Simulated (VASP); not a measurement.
Input of a VASP 6.6.1 run:

File INCAR:

```
PREC = Accurate
ENCUT = 520
EDIFF = 1E-7
ISMEAR = 1
SIGMA = 0.15
LREAL = Auto
LASPH = True
NELM = 80
ALGO = Fast
ISIF = 2
LWAVE = False
LCHARG = False
GGA = PE
NBANDS = 48
```

File KPOINTS:

```
Automatic mesh
0
Gamma
  3 3 1
```

The input POSCAR:

```
HCO2
1.0
    5.9964130000      0.0000000000      0.0000000000
    0.0683170000      5.6760070000      0.0000000000
    0.0000000000      0.0000000000     15.6318510000
C O H
4 8 4
Direct
    1.0023497796      0.2648645430      0.1873944423
    0.4935136905      0.8964985420      0.2445380269
    0.9914460724      0.1435643050      0.1058152998
    0.5219378054      0.5588558999      0.0343992532
    0.1113987693      0.2023064806      0.2444451396
    0.6083279197      0.9896446569      0.1881393956
    0.9206262789      0.2505469074      0.0423991375
    0.4071701538      0.4914823044      0.0979962002
    0.8898790835      0.4908514031      0.1763846137
    0.3949300364      0.7057891225      0.2473328974
    0.1433211483      0.9575391644      0.1030668089
    0.6106556665      0.7547231707      0.0371698144
    0.1316059995      0.9018410301      0.0466699689
    0.6016153297      0.8363220835      0.0960787049
    0.9018919758      0.5691296716      0.2278236275
    0.3893417140      0.6071590468      0.1738807516
```

Potentials or basis: VASP PAW PBE potentials, release 64 (C, O, H).

Run with:

```console
$ cat potpaw_PBE.64/C/POTCAR potpaw_PBE.64/O/POTCAR potpaw_PBE.64/H/POTCAR > POTCAR
$ mpirun -np 1 vasp_std > vasp.out
```

Problem. Estimate the largest force.

Solution. 5.228 eV/Å.

Problem. Predict the band gap on the k mesh.

Solution. 1.57 eV, indirect (least direct gap 1.59 eV).

Forces on the atoms (eV/Å):
```
C   -3.050  3.570 -2.299
C    1.172 -0.327 -2.187
C    1.412  0.848 -3.291
C   -2.178 -1.475  2.099
O    2.188 -0.916  4.148
O   -0.901 -0.240  1.277
O   -0.087 -1.708  0.608
O   -0.290 -0.719  0.413
O    0.571 -3.372 -1.841
O   -0.506 -0.166 -0.158
O   -1.447  1.100  1.810
O    2.182  2.602 -1.135
H    0.039 -0.907 -2.140
H    0.022  0.396  0.288
H    0.420  1.564  2.943
H    0.451 -0.250 -0.535
```

Caveat: the standard files for N, O and F lose accuracy on very short bonds. PBE gaps usually lie below the measured ones, often by a third to a half.

The PBE single point behind this (16 atoms in its input) needed 5.1 min of wall time on one MPI rank of Intel Xeon Platinum 8488C (Sapphire Rapids). The host was shared with other jobs, which can slow a run.
